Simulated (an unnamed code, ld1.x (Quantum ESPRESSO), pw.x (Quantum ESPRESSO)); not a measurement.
# titanium: does the ultrasoft potential hold in the solid?

ld1.x (Quantum ESPRESSO) 7.5 input, shortened:

```
&input
   title='Ti', zed=22., rel=1, dft='PW', iswitch=3,
   config='[Ar] 3d2 4s2 4p0'
 /
 &inputp
   pseudotype=3, tm=.true., lloc=-1, rcloc=2.10,
   nlcc=.true., rcore=2.05,
   which_augfun='PSQ', rmatch_augfun=1.80
 /
6
4S  1  0   2.00   0.00  2.40  3.10  0.0
4S  1  0   0.00  -0.05  2.40  3.10  0.0
3P  2  1   6.00   0.00  2.05  2.25  0.0
4P  3  1   0.00   0.00  2.05  2.25  0.0
3D  3  2   2.00   0.00  1.70  2.35  0.0
3D  3  2   0.00   1.80  1.70  2.35  0.0
 &test
   configts(1)='3p6 3d2 4s2 4p0'
 /
```

Crystal test: fcc Ti in pw.x 7.5, no spin, 14³ k-points, Fermi–Dirac smearing 0.01 Ry, cutoffs 40/320 Ry. The reference is all-electron LAPW (unnamed code) with the same functional, mesh and smearing; V0 and B0 come from Birch–Murnaghan fits to the pressures at five volumes. Errors are pseudo minus all-electron; Δ is the rms difference of the E(V) curves that follow from these fits, minima aligned, over ±6 % about the mean V0. Mesh and smearing are coarse, so the numbers serve the comparison and aren't converged zero-temperature values; the lattice is a test structure that the element need not adopt.

All-electron: a0 = 4.008 Å (V0 = 16.10 Å³/atom), B0 = 120.2 GPa.

**Question.** How far does the potential miss the all-electron equation of state?

**Answer.** mean pressure error (GPa): +5.16; a0 (Å): 4.067; a0 error (%): +1.48; B0 error (%): -10.1; Δ (meV/atom): 18.0. The largest radius (3.10 bohr) exceeds half the bond length (2.68 bohr), so the spheres overlap, which is one possible source of error among others. This is a poor potential for the solid. Atomic configuration tests: test run stopped at test 4 of 9 (negative rho), 1 before it not solved. The logarithmic derivative shows an extra or strongly shifted pseudo pole above the reference energy (s near 0.85 Ry).

| V (Å³/atom) | P all-electron (GPa) | P pseudo (GPa) |
| --- | --- | --- |
| 15.284 | 6.79 | 12.22 |
| 15.686 | 3.24 | 8.53 |
| 16.088 | 0.06 | 5.21 |
| 16.490 | -2.79 | 2.24 |
| 16.892 | -5.35 | -0.44 |

**Question.** At the middle volume, how do free energy and pressure move when the wave cutoff is lowered (ecutrho held at 320 Ry)?

**Answer.**

```tsv
cutoff (Ry)	shift of F (meV/atom)	shift of P (GPa)
18	+1101.2	-10.00
24	+184.8	-7.34
32	+19.2	-0.26
```

Input at the middle volume:

```
&control
  calculation='scf', prefix='x', pseudo_dir='./', outdir='./tmp', tstress=.true., disk_io='low'
/
&system
  ibrav=0, nat=1, ntyp=1, ecutwfc=40, ecutrho=320, nbnd=12,
  occupations='smearing', smearing='fd', degauss=0.01
/
&electrons
  conv_thr=1e-09, mixing_beta=0.4, electron_maxstep=70
/
ATOMIC_SPECIES
Ti 1.0 Ti.UPF
CELL_PARAMETERS angstrom
  0.00000000 2.00365996 2.00365996
  2.00365996 0.00000000 2.00365996
  2.00365996 2.00365996 0.00000000
ATOMIC_POSITIONS crystal
Ti 0.0000 0.0000 0.0000
K_POINTS automatic
14 14 14 0 0 0
```

```bash
pw.x < Ti.scf.in > Ti.scf.out
```

Lines of the output:

```
Message from routine setup:
     using ibrav=0 with symmetry is DISCOURAGED, use correct ibrav instead
     lattice parameter (alat)  =       5.3547  a.u.
     unit-cell volume          =     108.5672 (a.u.)^3
     number of electrons       =        10.00
     number of Kohn-Sham states=           12
     kinetic-energy cutoff     =      40.0000  Ry
     charge density cutoff     =     320.0000  Ry
     scf convergence threshold =      1.0E-09
     Exchange-correlation= PW
     number of k points=   104  Fermi-Dirac smearing, width (Ry)=  0.0100
     iteration #  1     ecut=    40.00 Ry     beta= 0.40
     total energy              =     -77.27497590 Ry
     estimated scf accuracy    <       0.13538092 Ry
     iteration #  2     ecut=    40.00 Ry     beta= 0.40
     total energy              =     -77.30328359 Ry
     estimated scf accuracy    <       0.00778722 Ry
     iteration #  3     ecut=    40.00 Ry     beta= 0.40
     total energy              =     -77.30420004 Ry
     estimated scf accuracy    <       0.00176399 Ry
     iteration #  4     ecut=    40.00 Ry     beta= 0.40
     total energy              =     -77.30435280 Ry
     estimated scf accuracy    <       0.00022167 Ry
     iteration #  5     ecut=    40.00 Ry     beta= 0.40
     total energy              =     -77.30442337 Ry
     estimated scf accuracy    <       0.00001998 Ry
     iteration #  6     ecut=    40.00 Ry     beta= 0.40
     total energy              =     -77.30442499 Ry
     estimated scf accuracy    <       0.00000272 Ry
     iteration #  7     ecut=    40.00 Ry     beta= 0.40
     total energy              =     -77.30442595 Ry
     estimated scf accuracy    <       0.00000004 Ry
     iteration #  8     ecut=    40.00 Ry     beta= 0.40
     total energy              =     -77.30442601 Ry
     estimated scf accuracy    <          9.3E-09 Ry
     iteration #  9     ecut=    40.00 Ry     beta= 0.40
     total energy              =     -77.30442602 Ry
     estimated scf accuracy    <          1.6E-09 Ry
     iteration # 10     ecut=    40.00 Ry     beta= 0.40
     the Fermi energy is    12.9465 ev
!    total energy              =     -77.30442602 Ry
     estimated scf accuracy    <          2.8E-10 Ry
     smearing contrib. (-TS)   =      -0.00727132 Ry
     The total energy is F=E-TS. E is the sum of the following terms:
     one-electron contribution =     -19.95672483 Ry
     hartree contribution      =      14.44660493 Ry
     xc contribution           =     -11.24271657 Ry
     ewald contribution        =     -60.54431823 Ry
     convergence has been achieved in  10 iterations
          total   stress  (Ry/bohr**3)                   (kbar)     P=       52.14
```

The run at the middle volume (104 k-points, 10 iterations) took about 9.5 s on one core of a shared host (Neoverse-V2, 96 threads, 742 GiB, load 41).
